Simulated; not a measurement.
Level of theory: DFT PBE, scalar-relativistic, plane waves, PAW. Settings: cutoff 420 eV, Γ-centred meshes spaced at most about 0.3 Å⁻¹, and about 0.25 Å⁻¹ or finer for metals (2π included), Gaussian smearing. No spin polarisation in the final relaxations.

All energies are static (0 K, no zero-point motion).

Compare these two cells of MoW₅, each relaxed at this level.

A.

```
CELL_PARAMETERS angstrom
3.17984 0.00000 0.00000
0.00000 3.17984 0.00000
0.00000 0.00000 9.54179
ATOMIC_POSITIONS crystal
Mo 0.50000 0.50000 0.50000
W 0.00000 0.00000 0.66593
W 0.50000 0.50000 0.83286
W 0.00000 0.00000 0.00000
W 0.50000 0.50000 0.16714
W 0.00000 0.00000 0.33407
```

B.

```
CELL_PARAMETERS angstrom
2.79230 0.00000 0.00000
-1.39615 2.41820 0.00000
0.00000 0.00000 14.60420
ATOMIC_POSITIONS crystal
Mo 0.00000 0.00000 0.00000
W 0.33333 0.66667 0.83411
W 0.66667 0.33333 0.66715
W 0.00000 0.00000 0.50000
W 0.33333 0.66667 0.33285
W 0.66667 0.33333 0.16589
```

**Question.** Which would you expect to be lower, and how large is the difference?

**Answer.** A is lower, by 0.47 eV/atom. A has Mo and W ordered on bcc sites, space group P4/mmm (No. 123), 16.1 Å³/atom and no gap on its mesh; B has Mo and W ordered on fcc sites, space group P-3m1 (No. 164), 16.4 Å³/atom and no gap. Counting all near atoms (those within 1.25 times the shortest distance at each site; a plus sign parts nearer from farther groups), A has Mo 8+6, W 8+6 and B has Mo 12, W 12. In A, Mo is surrounded by 8 W at 2.75 Å, 2 W at 3.18 Å and 4 Mo at 3.18 Å; around W on a site of symmetry 4mm lie 4 Mo at 2.75 Å, 4 W at 2.76 Å and 6 W at 3.17–3.19 Å; W on a second site of symmetry 4mm is surrounded by 8 W at 2.76 Å, 1 Mo at 3.18 Å and 5 W at 3.18–3.19 Å; 1 more site not described. In B, Mo is surrounded by 6 Mo at 2.79 Å and 6 W at 2.91 Å; W on a site of symmetry 3m has 9 W at 2.79–2.92 Å and 3 Mo at 2.91 Å; W on a second site of symmetry 3m is surrounded by 12 W at 2.79–2.93 Å; 1 more site not described. Both come from invented guesses.

Spin–orbit coupling, which can matter for W, is left out. With atoms moved at random, P4/mmm came back. Other cells relaxed within their symmetry can be saddle points.

Time and hardware: of two of the runs behind this (PBE cell relaxation; inputs of 6 atoms), the shorter took 2.5 min of wall time and the longer 7 min, on one thread of AMD EPYC (Zen 3). Launch command: `dft run input.yaml --threads 1 --pin off --max-ram 2560MiB --backend cpu --events-out ev --progress --plain --runs-dir out`. The hosts were shared, so the times are rough. The program was a development build.
